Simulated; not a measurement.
# 96-atom supercell of fluorite CaF2, part 2 of 2

PAW. The steps go on from the part before.

**4. r²SCAN on the same atoms**

Input file in.yaml:

```yaml
crystal:
  lattice:
    - [10.842676, 0.000000, 0.000000]
    - [0.000000, 10.842676, 0.000000]
    - [0.000000, 0.000000, 10.842676]
  atoms:
    - { symbol: F, position: [0.375000, 0.125000, 0.125000] }
    - { symbol: F, position: [0.375000, 0.125000, 0.625000] }
    - { symbol: F, position: [0.375000, 0.625000, 0.125000] }
    - { symbol: F, position: [0.375000, 0.625000, 0.625000] }
    - { symbol: F, position: [0.875000, 0.125000, 0.125000] }
    - { symbol: F, position: [0.875000, 0.125000, 0.625000] }
    - { symbol: F, position: [0.875000, 0.625000, 0.125000] }
    - { symbol: F, position: [0.875000, 0.625000, 0.625000] }
    - { symbol: F, position: [0.125000, 0.375000, 0.125000] }
    - { symbol: F, position: [0.125000, 0.375000, 0.625000] }
    - { symbol: F, position: [0.125000, 0.875000, 0.125000] }
    - { symbol: F, position: [0.125000, 0.875000, 0.625000] }
    - { symbol: F, position: [0.625000, 0.375000, 0.125000] }
    - { symbol: F, position: [0.625000, 0.375000, 0.625000] }
    - { symbol: F, position: [0.625000, 0.875000, 0.125000] }
    - { symbol: F, position: [0.625000, 0.875000, 0.625000] }
    - { symbol: F, position: [0.125000, 0.125000, 0.375000] }
    - { symbol: F, position: [0.125000, 0.125000, 0.875000] }
    - { symbol: F, position: [0.125000, 0.625000, 0.375000] }
    - { symbol: F, position: [0.125000, 0.625000, 0.875000] }
    - { symbol: F, position: [0.625000, 0.125000, 0.375000] }
    - { symbol: F, position: [0.625000, 0.125000, 0.875000] }
    - { symbol: F, position: [0.625000, 0.625000, 0.375000] }
    - { symbol: F, position: [0.625000, 0.625000, 0.875000] }
    - { symbol: F, position: [0.125000, 0.125000, 0.125000] }
    - { symbol: F, position: [0.125000, 0.125000, 0.625000] }
    - { symbol: F, position: [0.125000, 0.625000, 0.125000] }
    - { symbol: F, position: [0.125000, 0.625000, 0.625000] }
    - { symbol: F, position: [0.625000, 0.125000, 0.125000] }
    - { symbol: F, position: [0.625000, 0.125000, 0.625000] }
    - { symbol: F, position: [0.625000, 0.625000, 0.125000] }
    - { symbol: F, position: [0.625000, 0.625000, 0.625000] }
    - { symbol: F, position: [0.375000, 0.375000, 0.375000] }
    - { symbol: F, position: [0.375000, 0.375000, 0.875000] }
    - { symbol: F, position: [0.375000, 0.875000, 0.375000] }
    - { symbol: F, position: [0.375000, 0.875000, 0.875000] }
    - { symbol: F, position: [0.875000, 0.375000, 0.375000] }
    - { symbol: F, position: [0.875000, 0.375000, 0.875000] }
    - { symbol: F, position: [0.875000, 0.875000, 0.375000] }
    - { symbol: F, position: [0.875000, 0.875000, 0.875000] }
    - { symbol: F, position: [0.375000, 0.375000, 0.125000] }
    - { symbol: F, position: [0.375000, 0.375000, 0.625000] }
    - { symbol: F, position: [0.375000, 0.875000, 0.125000] }
    - { symbol: F, position: [0.375000, 0.875000, 0.625000] }
    - { symbol: F, position: [0.875000, 0.375000, 0.125000] }
    - { symbol: F, position: [0.875000, 0.375000, 0.625000] }
    - { symbol: F, position: [0.875000, 0.875000, 0.125000] }
    - { symbol: F, position: [0.875000, 0.875000, 0.625000] }
    - { symbol: F, position: [0.375000, 0.125000, 0.375000] }
    - { symbol: F, position: [0.375000, 0.125000, 0.875000] }
    - { symbol: F, position: [0.375000, 0.625000, 0.375000] }
    - { symbol: F, position: [0.375000, 0.625000, 0.875000] }
    - { symbol: F, position: [0.875000, 0.125000, 0.375000] }
    - { symbol: F, position: [0.875000, 0.125000, 0.875000] }
    - { symbol: F, position: [0.875000, 0.625000, 0.375000] }
    - { symbol: F, position: [0.875000, 0.625000, 0.875000] }
    - { symbol: F, position: [0.125000, 0.375000, 0.375000] }
    - { symbol: F, position: [0.125000, 0.375000, 0.875000] }
    - { symbol: F, position: [0.125000, 0.875000, 0.375000] }
    - { symbol: F, position: [0.125000, 0.875000, 0.875000] }
    - { symbol: F, position: [0.625000, 0.375000, 0.375000] }
    - { symbol: F, position: [0.625000, 0.375000, 0.875000] }
    - { symbol: F, position: [0.625000, 0.875000, 0.375000] }
    - { symbol: F, position: [0.625000, 0.875000, 0.875000] }
    - { symbol: Ca, position: [0.000000, 0.000000, 0.000000] }
    - { symbol: Ca, position: [0.000000, 0.000000, 0.500000] }
    - { symbol: Ca, position: [0.000000, 0.500000, 0.000000] }
    - { symbol: Ca, position: [0.000000, 0.500000, 0.500000] }
    - { symbol: Ca, position: [0.500000, 0.000000, 0.000000] }
    - { symbol: Ca, position: [0.500000, 0.000000, 0.500000] }
    - { symbol: Ca, position: [0.500000, 0.500000, 0.000000] }
    - { symbol: Ca, position: [0.500000, 0.500000, 0.500000] }
    - { symbol: Ca, position: [0.250000, 0.250000, 0.000000] }
    - { symbol: Ca, position: [0.250000, 0.250000, 0.500000] }
    - { symbol: Ca, position: [0.250000, 0.750000, 0.000000] }
    - { symbol: Ca, position: [0.250000, 0.750000, 0.500000] }
    - { symbol: Ca, position: [0.750000, 0.250000, 0.000000] }
    - { symbol: Ca, position: [0.750000, 0.250000, 0.500000] }
    - { symbol: Ca, position: [0.750000, 0.750000, 0.000000] }
    - { symbol: Ca, position: [0.750000, 0.750000, 0.500000] }
    - { symbol: Ca, position: [0.250000, 0.000000, 0.250000] }
    - { symbol: Ca, position: [0.250000, 0.000000, 0.750000] }
    - { symbol: Ca, position: [0.250000, 0.500000, 0.250000] }
    - { symbol: Ca, position: [0.250000, 0.500000, 0.750000] }
    - { symbol: Ca, position: [0.750000, 0.000000, 0.250000] }
    - { symbol: Ca, position: [0.750000, 0.000000, 0.750000] }
    - { symbol: Ca, position: [0.750000, 0.500000, 0.250000] }
    - { symbol: Ca, position: [0.750000, 0.500000, 0.750000] }
    - { symbol: Ca, position: [0.000000, 0.250000, 0.250000] }
    - { symbol: Ca, position: [0.000000, 0.250000, 0.750000] }
    - { symbol: Ca, position: [0.000000, 0.750000, 0.250000] }
    - { symbol: Ca, position: [0.000000, 0.750000, 0.750000] }
    - { symbol: Ca, position: [0.500000, 0.250000, 0.250000] }
    - { symbol: Ca, position: [0.500000, 0.250000, 0.750000] }
    - { symbol: Ca, position: [0.500000, 0.750000, 0.250000] }
    - { symbol: Ca, position: [0.500000, 0.750000, 0.750000] }
kpoints:
  mp_grid: { grid: [1, 1, 1] }
hamiltonian:
  xc: r2scan
scf:
  occupations: { method: fermi_dirac, width: 0.01 }
output:
  forces: true
  eigenvalues: true
  populations: true
  eigenstates: { kpoints: [[0, 0, 0]], e_range: [-6.0, 6.0], localisation: true }
```

Log:

```text
Pseudopotentials: kind: paw
Functional definition: r2SCAN
  parameter k0 = 0.174
  parameter k1 = 0.065
  parameter a1 = 4.9479
  exchange = r2scan_x(k0 = k0, k1 = k1, a1 = a1)
  correlation = r2scan_c
Crystal: 96 atoms, lattice volume = 1274.704 Å³
Basis set: ecut = 500 eV, 32423 PW (Γ), exchange–correlation on 320×320×320 points (64 copies of the dense FFT grid, shifted against one another)
Bands: 480, of which v1, the nominal top of the filled ones, is band 384 counted from 1 (383 counted from 0)
Symmetry: 1536 space group operations
Space group: Fm-3m (ITA 225), of the structure as read, at distance tolerance 1.1e-4 Å
k-points: 1
Non-local potential: F, projectors of the file, l = 0: 2, l = 1: 2, l = 2: 1
Non-local potential: Ca, projectors of the file, l = 0: 3, l = 1: 2, l = 2: 2
PAW form: soft (Blöchl's): semilocal exchange-correlation on the pseudo side does not see the compensation charge
PAW frozen core: F, regenerated for the run's functional (the file was generated under x = pbe(κ = 0.804, μ = 0.2195149727645171), c = pbe(β = 0.06672455060314922))
PAW frozen core: Ca, regenerated for the run's functional (the file was generated under x = pbe(κ = 0.804, μ = 0.2195149727645171), c = pbe(β = 0.06672455060314922))
PAW one-centre angular grid: F, 302 points (default); XC on 160 Gauss nodes
PAW one-centre angular grid: Ca, 302 points (default); XC on 160 Gauss nodes
Initial density: superposition of atomic densities (neutral atoms: chi_scale 0, normalization atom), corrected by the library's trained network
Initial wavefunctions: pseudopotential atomic-orbital guess
Functional: x = r2scan, c = r2scan; τ floored in thin density (d = 2e-4 eV/Å³)
SCF iter   1: F=—  HF=-110337.421281 eV  |F-HF|=—  |Δ(HF+E_count)|=         —  Δρ=1.01e-2  dr2=1.24e0  dr2_τ=2.29e0  ethr=1.77e-3  ⟨swp⟩=6.0  Hψ=1880  notcnv=0  defer=32
preconditioner: auto → Resta (q_TF=auto, 2.507 Å⁻¹)  ε∞=3.0  [insulator: Δε(μ)=8.377 eV  Ē_g=19.698 eV  σ=0.010 eV  W_gap=1.00  n_scr=340 (ndim 8)  ℏωp=27.6 eV  f_vac=0.115  D(μ)=0.00/eV (n_scr^D=0)  ε∞_Penn≈3.0]
SCF iter   2: F=—  HF=-110339.727081 eV  |F-HF|=—  |Δ(HF+E_count)|=    2.31e0  Δρ=4.24e-3  dr2=1.19e-1  dr2_τ=2.48e-2  ethr=1.62e-4  ⟨swp⟩=3.0  Hψ=909  notcnv=0  defer=92
SCF iter   3: F=—  HF=-110339.703245 eV  |F-HF|=—  |Δ(HF+E_count)|=   2.38e-2  Δρ=1.61e-3  dr2=2.18e-2  dr2_τ=2.54e-3  ethr=1.55e-5  ⟨swp⟩=3.0  Hψ=670  notcnv=0  defer=92
SCF iter   4: F=—  HF=-110339.697360 eV  |F-HF|=—  |Δ(HF+E_count)|=   5.88e-3  Δρ=3.22e-4  dr2=6.36e-4  dr2_τ=1.49e-4  ethr=2.84e-6  ⟨swp⟩=2.0  Hψ=680  notcnv=0  defer=92
SCF iter   5: F=—  HF=-110339.697658 eV  |F-HF|=—  |Δ(HF+E_count)|=   2.97e-4  Δρ=3.59e-5  dr2=1.32e-5  dr2_τ=2.25e-6  ethr=8.29e-8  ⟨swp⟩=3.0  Hψ=816  notcnv=0  defer=92
SCF iter   6: F=—  HF=-110339.697504 eV  |F-HF|=—  |Δ(HF+E_count)|=   1.54e-4  Δρ=8.28e-6  dr2=1.04e-6  dr2_τ=5.49e-8  ethr=1.73e-9  ⟨swp⟩=2.0  Hψ=763  notcnv=0  defer=92
SCF iter   7: F=-110339.697504 eV  HF=-110339.697504 eV  |F-HF|=2.05e-8  |Δ(HF+E_count)|=   2.51e-7  Δρ=1.25e-6  dr2=2.34e-8  dr2_τ=1.76e-9  ethr=1.30e-11  ⟨swp⟩=17.0  Hψ=3532  notcnv=0
SCF 1 converged in 7 iterations: F = -110339.697504 eV  dr2 = 2.34e-8
NSCF: frozen V_eff on 1 k-points
SCF converged after 7 iterations
Free energy (F): -110339.697504 eV
Harris-Foulkes:  -110339.697504 eV  (|F-HF|=2.05e-8)
Internal energy: -110339.697504 eV  (E = F + TS)
E sigma→0 (E₀):  -110339.697504 eV
Fermi energy:    7.015958 eV
--- Per-component energies (eV) ---
  E_band       = -6522.346075
  E_kinetic    = 22319.536526
  E_local      = -56712.032557  (includes V_loc(G=0)·N_el)
  E_nonlocal   = 6670.965034
  E_hartree    = 20215.632145
  E_xc         = -9523.459236
  E_vxc        = -13747.342572  (∫ρ·V_xc dr)
  E_paw        = -40640.820230  (= ΣΔE_a)
  E_vpaw       = -6408.565235  (= ΣTr[D̂ρ^β])
  E_aug_tail   = 0.075401  (compensation charges beyond the density's cutoff)
  E_vtau       = 923.754614  (kinetic-family band-sum trace: ∫τ·v_τ [+ j·A + Jᵃ·Aᵃ] dr)
  E_ewald      = -52660.524240
  E_core_change = -9.070346  (= ΣΔE_core)
  E_smearing   = -0.000000  (= −TS)
  E_closure    = -0.000000  (closes the sum)
  Σ components = -110339.697504   (vs F -110339.697504, Δ=0.00e0)
--- Forces (eV/Å), atoms counted from 1 ---
  atom   1  F     -0.00000000     0.00000000     0.00000000
  atom   2  F     -0.00000000     0.00000000     0.00000000
  atom   3  F     -0.00000000     0.00000000    -0.00000000
  atom   4  F      0.00000000     0.00000000    -0.00000000
  atom   5  F      0.00000000     0.00000000     0.00000000
  atom   6  F      0.00000000    -0.00000000    -0.00000000
  atom   7  F     -0.00000000    -0.00000000     0.00000000
  atom   8  F      0.00000000    -0.00000000     0.00000000
  atom   9  F     -0.00000000     0.00000000     0.00000000
  atom  10  F     -0.00000000     0.00000000     0.00000000
  atom  11  F     -0.00000000    -0.00000000     0.00000000
  atom  12  F     -0.00000000    -0.00000000     0.00000000
  atom  13  F     -0.00000000     0.00000000    -0.00000000
  atom  14  F      0.00000000    -0.00000000     0.00000000
  atom  15  F      0.00000000     0.00000000     0.00000000
  atom  16  F      0.00000000     0.00000000    -0.00000000
  atom  17  F     -0.00000000     0.00000000     0.00000000
  atom  18  F     -0.00000000     0.00000000     0.00000000
  atom  19  F     -0.00000000    -0.00000000     0.00000000
  atom  20  F      0.00000000    -0.00000000     0.00000000
  atom  21  F     -0.00000000    -0.00000000    -0.00000000
  atom  22  F      0.00000000     0.00000000    -0.00000000
  atom  23  F      0.00000000    -0.00000000    -0.00000000
  atom  24  F     -0.00000000    -0.00000000    -0.00000000
  atom  25  F     -0.00000000     0.00000000     0.00000000
  atom  26  F     -0.00000000    -0.00000000     0.00000000
  atom  27  F     -0.00000000    -0.00000000     0.00000000
  atom  28  F     -0.00000000     0.00000000     0.00000000
  atom  29  F      0.00000000     0.00000000    -0.00000000
  atom  30  F     -0.00000000     0.00000000    -0.00000000
  atom  31  F     -0.00000000    -0.00000000    -0.00000000
  atom  32  F      0.00000000     0.00000000    -0.00000000
  atom  33  F     -0.00000000    -0.00000000    -0.00000000
  atom  34  F      0.00000000    -0.00000000     0.00000000
  atom  35  F      0.00000000     0.00000000    -0.00000000
  atom  36  F     -0.00000000     0.00000000     0.00000000
  atom  37  F      0.00000000     0.00000000     0.00000000
  atom  38  F      0.00000000    -0.00000000     0.00000000
  atom  39  F      0.00000000     0.00000000    -0.00000000
  atom  40  F      0.00000000     0.00000000    -0.00000000
  atom  41  F     -0.00000000     0.00000000    -0.00000000
  atom  42  F     -0.00000000     0.00000000     0.00000000
  atom  43  F     -0.00000000     0.00000000     0.00000000
  atom  44  F     -0.00000000     0.00000000     0.00000000
  atom  45  F     -0.00000000    -0.00000000     0.00000000
  atom  46  F      0.00000000    -0.00000000     0.00000000
  atom  47  F      0.00000000    -0.00000000    -0.00000000
  atom  48  F      0.00000000    -0.00000000     0.00000000
  atom  49  F      0.00000000    -0.00000000     0.00000000
  atom  50  F     -0.00000000     0.00000000     0.00000000
  atom  51  F     -0.00000000    -0.00000000    -0.00000000
  atom  52  F     -0.00000000     0.00000000    -0.00000000
  atom  53  F      0.00000000     0.00000000    -0.00000000
  atom  54  F      0.00000000     0.00000000     0.00000000
  atom  55  F      0.00000000    -0.00000000    -0.00000000
  atom  56  F      0.00000000    -0.00000000     0.00000000
  atom  57  F     -0.00000000    -0.00000000     0.00000000
  atom  58  F      0.00000000    -0.00000000    -0.00000000
  atom  59  F     -0.00000000     0.00000000     0.00000000
  atom  60  F     -0.00000000    -0.00000000     0.00000000
  atom  61  F     -0.00000000    -0.00000000    -0.00000000
  atom  62  F      0.00000000    -0.00000000    -0.00000000
  atom  63  F      0.00000000     0.00000000    -0.00000000
  atom  64  F      0.00000000     0.00000000    -0.00000000
  atom  65  Ca    -0.00000000    -0.00000000     0.00000000
  atom  66  Ca    -0.00000000    -0.00000000     0.00000000
  atom  67  Ca    -0.00000000    -0.00000000    -0.00000000
  atom  68  Ca    -0.00000000    -0.00000000    -0.00000000
  atom  69  Ca    -0.00000000     0.00000000     0.00000000
  atom  70  Ca    -0.00000000     0.00000000     0.00000000
  atom  71  Ca    -0.00000000    -0.00000000     0.00000000
  atom  72  Ca    -0.00000000    -0.00000000    -0.00000000
  atom  73  Ca    -0.00000000    -0.00000000    -0.00000000
  atom  74  Ca    -0.00000000    -0.00000000    -0.00000000
  atom  75  Ca    -0.00000000    -0.00000000    -0.00000000
  atom  76  Ca    -0.00000000    -0.00000000    -0.00000000
  atom  77  Ca    -0.00000000    -0.00000000    -0.00000000
  atom  78  Ca    -0.00000000    -0.00000000    -0.00000000
  atom  79  Ca    -0.00000000    -0.00000000    -0.00000000
  atom  80  Ca    -0.00000000    -0.00000000     0.00000000
  atom  81  Ca    -0.00000000    -0.00000000    -0.00000000
  atom  82  Ca    -0.00000000    -0.00000000    -0.00000000
  atom  83  Ca    -0.00000000    -0.00000000    -0.00000000
  atom  84  Ca    -0.00000000    -0.00000000    -0.00000000
  atom  85  Ca    -0.00000000    -0.00000000    -0.00000000
  atom  86  Ca    -0.00000000    -0.00000000    -0.00000000
  atom  87  Ca    -0.00000000    -0.00000000    -0.00000000
  atom  88  Ca    -0.00000000    -0.00000000    -0.00000000
  atom  89  Ca    -0.00000000    -0.00000000     0.00000000
  atom  90  Ca    -0.00000000    -0.00000000     0.00000000
  atom  91  Ca    -0.00000000    -0.00000000     0.00000000
  atom  92  Ca    -0.00000000    -0.00000000     0.00000000
  atom  93  Ca    -0.00000000    -0.00000000     0.00000000
  atom  94  Ca    -0.00000000    -0.00000000    -0.00000000
  atom  95  Ca    -0.00000000     0.00000000     0.00000000
  atom  96  Ca    -0.00000000    -0.00000000    -0.00000000
  max |Σ_I F_I| component: 6.44e-24 eV/Å
--- Band table (eV) ---
  k-point 0: bands = [... 372 lower levels ..., "2.7537", "2.7537", "2.7537", "2.8691", "2.8691", "2.8691", "2.8691", "2.8691", "2.8691", "2.9659", "2.9659", "2.9659", "11.0550", "11.7804", "11.7804", "11.7804", "12.1184", "12.1184", "12.1184", "12.1184", "12.1184", "12.1184", "12.3163", "12.3163", ... 84 higher levels ...]
--- Löwdin populations: 96 sites ---
  site symbol       q [e]
     0      F      7.7832
     1      F      7.7832
     2      F      7.7832
     3      F      7.7832
     4      F      7.7832
     5      F      7.7832
     6      F      7.7832
     7      F      7.7832
     8      F      7.7832
     9      F      7.7832
    10      F      7.7832
    11      F      7.7832
    12      F      7.7832
    13      F      7.7832
    14      F      7.7832
    15      F      7.7832
    16      F      7.7832
    17      F      7.7832
    18      F      7.7832
    19      F      7.7832
    20      F      7.7832
    21      F      7.7832
    22      F      7.7832
    23      F      7.7832
    24      F      7.7832
    25      F      7.7832
    26      F      7.7832
    27      F      7.7832
    28      F      7.7832
    29      F      7.7832
    30      F      7.7832
    31      F      7.7832
    32      F      7.7832
    33      F      7.7832
    34      F      7.7832
    35      F      7.7832
    36      F      7.7832
    37      F      7.7832
    38      F      7.7832
    39      F      7.7832
    40      F      7.7832
    41      F      7.7832
    42      F      7.7832
    43      F      7.7832
    44      F      7.7832
    45      F      7.7832
    46      F      7.7832
    47      F      7.7832
    48      F      7.7832
    49      F      7.7832
    50      F      7.7832
    51      F      7.7832
    52      F      7.7832
    53      F      7.7832
    54      F      7.7832
    55      F      7.7832
    56      F      7.7832
    57      F      7.7832
    58      F      7.7832
    59      F      7.7832
    60      F      7.7832
    61      F      7.7832
    62      F      7.7832
    63      F      7.7832
    64     Ca      8.2463
    65     Ca      8.2463
    66     Ca      8.2463
    67     Ca      8.2463
    68     Ca      8.2463
    69     Ca      8.2463
    70     Ca      8.2463
    71     Ca      8.2463
    72     Ca      8.2463
    73     Ca      8.2463
    74     Ca      8.2463
    75     Ca      8.2463
    76     Ca      8.2463
    77     Ca      8.2463
    78     Ca      8.2463
    79     Ca      8.2463
    80     Ca      8.2463
    81     Ca      8.2463
    82     Ca      8.2463
    83     Ca      8.2463
    84     Ca      8.2463
    85     Ca      8.2463
    86     Ca      8.2463
    87     Ca      8.2463
    88     Ca      8.2463
    89     Ca      8.2463
    90     Ca      8.2463
    91     Ca      8.2463
    92     Ca      8.2463
    93     Ca      8.2463
    94     Ca      8.2463
    95     Ca      8.2463
  spilling = 0.007806 (of n_electrons = 768.000000)
```

Run time: 36 s. Hardware: 7 threads, shared host; peak memory 5.3 GiB.

Spacing of the frontier levels at the Γ point alone: 8.09 eV (2.966 to 11.055 eV).

Frontier states and how far they spread:

```csv
level (eV),spin,filling,atoms sharing it,main element,its share,largest atom
-0.10,both,2.00,49.1,F,0.99,–
-0.10,both,2.00,50.0,F,0.99,–
-0.10,both,2.00,54.0,F,0.99,–
-0.10,both,2.00,54.9,F,0.99,–
0.00,both,2.00,65.2,F,0.99,–
0.00,both,2.00,65.2,F,0.99,–
0.00,both,2.00,65.2,F,0.99,–
8.09,both,0.00,90.9,F,0.78,–
```

**5. Outcome**

This closing draws on all 2 parts.

```
 level                    time  top filled to lowest empty (eV)  energy (eV/atom)  pressure (GPa)
PBEsol    24 s (7 CPU threads)                             7.24        -1133.6277            0.00
 HSE06  16 min (7 CPU threads)                             9.51        -1146.7868               -
r²SCAN    36 s (7 CPU threads)                             8.09        -1149.3718               -
```

**In words.** At the same k points, PBEsol gives a spacing 2.27 eV smaller and r²SCAN gives a spacing 1.42 eV smaller than the 9.51 eV of HSE06. The price of HSE06 is about 39 times the time of PBEsol here. With one k point the spacing samples only the states that fold onto it, so it can exceed the gap over the zone.
